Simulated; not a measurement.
Input

```yaml
crystal:
  lattice:
    - [0.0, 4.1860828051, 4.1860828051]
    - [4.1860828051, 0.0, 4.1860828051]
    - [4.1860828051, 4.1860828051, 0.0]
  atoms:
    - { symbol: Ca, position: [0.125, 0.125, 0.125] }
    - { symbol: Ca, position: [0.875, 0.875, 0.875] }
hamiltonian:
  xc: revpbe
  pseudopotentials:
    kind: paw
    paw:
      Ca: "pseudopotentials/Ca.paw"
basis:
  ecutwfc: 420
  fft_grid_basis: typed
kpoints:
  mp_grid: { grid: [7, 7, 7], shift: [0, 0, 0] }
magnetization:
  spin_polarized: false
scf:
  occupations: { method: fermi_dirac, width: 0.1 }
  lower_state_search: "off"
output:
  stress: true
  write_density: true
  write_potential: true
  elf: true
  volumetric_format: npy
```

and its output:

```
Engine: dft, x86_64-unknown-linux-gnu
Pseudopotentials: kind: paw
Pseudopotential: Ca, paw, valence charge 10, recommended cutoff 420 eV (normal) 
Functional definition: revPBE
  parameter kappa = 1.245
  parameter beta = 0.06672455060314922
  exchange = pbe_x(kappa = kappa, mu = beta*pi^2/3)
  correlation = pbe_c(beta = beta)
Crystal: 2 atoms, lattice volume = 146.708 Å³
Basis set: ecut = 420 eV, 2837 PW (Γ)
Bands: 14, of which v1, the nominal top of the filled ones, is band 10 counted from 1 (9 counted from 0)
Symmetry: 48 space group operations
Space group: Fd-3m (ITA 227), of the structure as read, at distance tolerance 5.3e-5 Å
k-points: 20 of 343
Non-local potential: Ca, projectors of the file, l = 0: 3, l = 1: 2, l = 2: 2
PAW form: soft (Blöchl's): semilocal exchange-correlation on the pseudo side does not see the compensation charge
PAW frozen core: Ca, regenerated for the run's functional, and the local potential with it (the file was generated under x = pbe(κ = 0.804, μ = 0.2195149727645171), c = pbe(β = 0.06672455060314922))
PAW one-centre angular grid: Ca, 110 points (default); XC on 64 Gauss nodes
Initial density: superposition of atomic densities (neutral atoms: chi_scale 0, normalization atom), corrected by the library's trained network
Initial wavefunctions: pseudopotential atomic-orbital guess
Functional: x = revpbe(κ = 1.245, μ = 0.2195149727645171), c = pbe(β = 0.06672455060314922)
SCF iter   1: F=—  HF=-3637.949684 eV  |F-HF|=—  |Δ(HF+E_count)|=         —  Δρ=2.93e-3  dr2=5.16e-2  ethr=1.77e-3  ⟨swp⟩=6.9  Hψ=1716  notcnv=0
SCF iter   2: F=—  HF=-3637.945964 eV  |F-HF|=—  |Δ(HF+E_count)|=   3.72e-3  Δρ=1.28e-3  dr2=1.06e-2  ethr=2.58e-4  ⟨swp⟩=1.1  Hψ=447  notcnv=0
SCF iter   3: F=—  HF=-3637.946200 eV  |F-HF|=—  |Δ(HF+E_count)|=   2.36e-4  Δρ=4.39e-4  dr2=3.34e-4  ethr=5.32e-5  ⟨swp⟩=1.8  Hψ=326  notcnv=0
SCF iter   4: F=—  HF=-3637.947300 eV  |F-HF|=—  |Δ(HF+E_count)|=   1.10e-3  Δρ=1.01e-4  dr2=1.88e-5  ethr=1.67e-6  ⟨swp⟩=3.2  Hψ=594  notcnv=0
SCF iter   5: F=—  HF=-3637.947360 eV  |F-HF|=—  |Δ(HF+E_count)|=   6.04e-5  Δρ=2.50e-5  dr2=9.86e-7  ethr=9.39e-8  ⟨swp⟩=2.0  Hψ=363  notcnv=0
SCF iter   6: F=-3637.947364 eV  HF=-3637.947364 eV  |F-HF|=3.32e-7  |Δ(HF+E_count)|=   3.62e-6  Δρ=7.18e-6  dr2=9.50e-8  ethr=5.00e-10  ⟨swp⟩=9.4  Hψ=2023  notcnv=0
SCF 1 converged in 6 iterations: F = -3637.947364 eV  dr2 = 9.50e-8
SCF converged after 6 iterations
Free energy (F): -3637.947364 eV
Harris-Foulkes:  -3637.947364 eV  (|F-HF|=3.32e-7)
Internal energy: -3637.834573 eV  (E = F + TS)
E sigma→0 (E₀):  -3637.890969 eV
Entropy (-TS):   -0.112791 eV (-56.396 meV/atom)
Fermi energy:    1.894159 eV
--- Per-component energies (eV) ---
  E_band       = -428.550435
  E_kinetic    = 547.746771
  E_local      = -2147.697128  (includes V_loc(G=0)·N_el)
  E_nonlocal   = 126.024384
  E_hartree    = 754.534627
  E_xc         = -270.202442
  E_vxc        = -335.644231  (∫ρ·V_xc dr)
  E_paw        = -1721.667537  (= ΣΔE_a)
  E_vpaw       = -128.055728  (= ΣTr[D̂ρ^β])
  E_aug_tail   = -0.000013  (compensation charges beyond the density's cutoff)
  E_ewald      = -926.498420
  E_core_change = -0.074816  (= ΣΔE_core)
  E_smearing   = -0.112791  (= −TS)
  E_closure    = -0.000000  (closes the sum)
  Σ components = -3637.947364   (vs F -3637.947364, Δ=0.00e0)
--- Stress (GPa, compression-positive) ---
        0.631055       0.000000       0.000000
       -0.000000       0.631055       0.000000
       -0.000000       0.000000       0.631055
  P = ⅓ Tr σ = 0.6311 GPa (6.311 kbar)
--- Band table (eV; the first three rows and the last of 20) ---
  k-point 0: bands = ["-41.2931", "-41.2702", "-22.2417", "-22.2417", "-22.2417", "-22.1648", "-22.1648", "-22.1648", "-1.1763", "2.5637", "2.5637", "2.5637", "2.7774", "2.7774"]
  k-point 1: bands = ["-41.2923", "-41.2710", "-22.2431", "-22.2431", "-22.2409", "-22.1658", "-22.1634", "-22.1634", "-1.0404", "2.4424", "2.5549", "2.5549", "2.8177", "2.8177"]
  k-point 2: bands = ["-41.2901", "-41.2732", "-22.2462", "-22.2462", "-22.2391", "-22.1681", "-22.1604", "-22.1604", "-0.6502", "1.9254", "2.5672", "2.5672", "2.7969", "2.8369"]
  k-point 19: bands = ["-41.2833", "-41.2801", "-22.2570", "-22.2545", "-22.2114", "-22.1960", "-22.1523", "-22.1500", "0.7399", "1.1824", "1.7154", "2.0638", "2.7957", "2.8067"]
```

Time and hardware: the revPBE equation of state behind this (2 atoms in its input) took 1.6 s on 2 threads of Intel Xeon Platinum 8259CL (Skylake/Cascade Lake). The host was shared, so the time is rough. The program was a development build.
